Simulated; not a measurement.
rocksalt-structured LuBi

Level of theory: DFT, PBE, scalar-relativistic, no spin polarisation; plane waves to 420 eV with PAW datasets, 10×10×10 k-mesh, Gaussian smearing of 0.05 eV; PAW files: the program's generated set soft_2.

```
Lu Bi
1.0
     0.00000    3.11514    3.11514
     3.11514    0.00000    3.11514
     3.11514    3.11514    0.00000
Lu Bi
1 1
Direct
  0.50000 0.50000 0.50000
  0.00000 0.00000 0.00000
```

The cell was built from a prototype; rock salt is the usual structure of such lanthanide and actinide compounds.

Cell and atoms are those of this level's equilibrium.

The cell has space group Fm-3m (read at 0.01 Å). In it the stress is 0.07, 0.07, 0.07, 0.00, 0.00, 0.00 GPa and the largest force component 0.000 eV/Å. Each change below starts from this cell, without further relaxation. Stress is in GPa, positive in compression, in the order xx, yy, zz, yz, xz, xy; energies are counted from the cell above and are free energies with the smearing's entropy, which match forces and stress in a metal.

Q: One atom was moved along a Cartesian axis, and these forces appeared. Which atom, and about how far?
```tsv
atom	Fx (eV/Å)	Fy	Fz
Lu1	0.000	0.000	0.541
Bi2	0.000	0.000	-0.541
```

A: Atom 2 (Bi) is moved by 0.12 Å along z; the energy changes by 32.8 meV per cell. Moving the other atom the opposite way is the same thing.

Q: What happens when atom 2 (Bi) is moved by 0.08 Å along y?

A: The energy changes by 14.7 meV per cell, and the force on it along the shift is -0.365 eV/Å (−F/u = 4.57 eV/Å²). Stress: 0.07, 0.52, 0.07, 0.00, 0.00, 0.00.
```
atom  Fx (eV/Å)      Fy     Fz
 Lu1      0.000   0.365  0.000
 Bi2      0.000  -0.365  0.000
```
In a harmonic crystal the energy would rise by −½F·u = ½ × 4.57 × 0.08² eV = 14.6 meV, which matches.

Q: What stress follows from an engineering strain of 1 % in xy, atoms carried along?

A: 0.08, 0.08, 0.06, 0.00, 0.00, -0.21 GPa; the energy changes by 0.4 meV per cell.
The change of the stress over the strain gives a clamped-atom stiffness of about 21 GPa for this component.

Q: A single strain component, atoms carried along, gave the stress 3.07, 0.42, 0.42, 0.00, 0.00, 0.00. Which component, and about how large?

A: An engineering strain of -2 % in xx; the energy changes by 11.4 meV per cell.

Q: All atoms and the cell are disturbed at random:
```xyz
2
Lattice="0.0046 3.1841 3.1797 3.1638 0.0318 3.1526 3.1938 3.1869 0.0018" Properties=species:S:1:pos:R:3 pbc="T T T"
Lu    3.2047    3.1813    3.1831
Bi   -0.0236    0.0201   -0.0160
```
Give the energy change, the stress and the forces.

A: 35.2 meV per cell; stress -2.52, -2.37, -2.28, -0.12, 0.10, -0.14 GPa.
| atom | Fx (eV/Å) | Fy | Fz |
| --- | --- | --- | --- |
| Lu1 | -0.154 | 0.134 | -0.109 |
| Bi2 | 0.154 | -0.134 | 0.109 |

Q: All atoms and the cell are disturbed at random:
```
CELL_PARAMETERS angstrom
-0.02599 3.07738 3.14901
3.11879 0.00408 3.11894
3.14348 3.07200 -0.02061
ATOMIC_POSITIONS crystal
Lu 0.48215 0.52552 0.49839
Bi 0.01785 0.97448 0.00161
```
Give the energy change, the stress and the forces.

A: 93.4 meV per cell; stress 0.46, 2.75, -0.89, 0.11, 0.18, 0.50 GPa.
| atom | Fx (eV/Å) | Fy | Fz |
| --- | --- | --- | --- |
| Lu1 | -0.568 | 0.619 | -0.148 |
| Bi2 | 0.568 | -0.619 | 0.148 |

Scalar-relativistic only: spin–orbit splittings of the heavy atoms' levels are missing.

Time and hardware: 7 timed runs behind this (PBE single point; inputs of 2 atoms) took 4 to 45 s of wall time each (median 12 s), on 2 threads of Arm Neoverse V2. Launch command: `dft run input.yaml --threads 2 --pin off --max-ram 2662MiB --backend cpu --events-out ev --progress --plain --runs-dir out`. The hosts were shared, so the times are rough. The program was a development build.
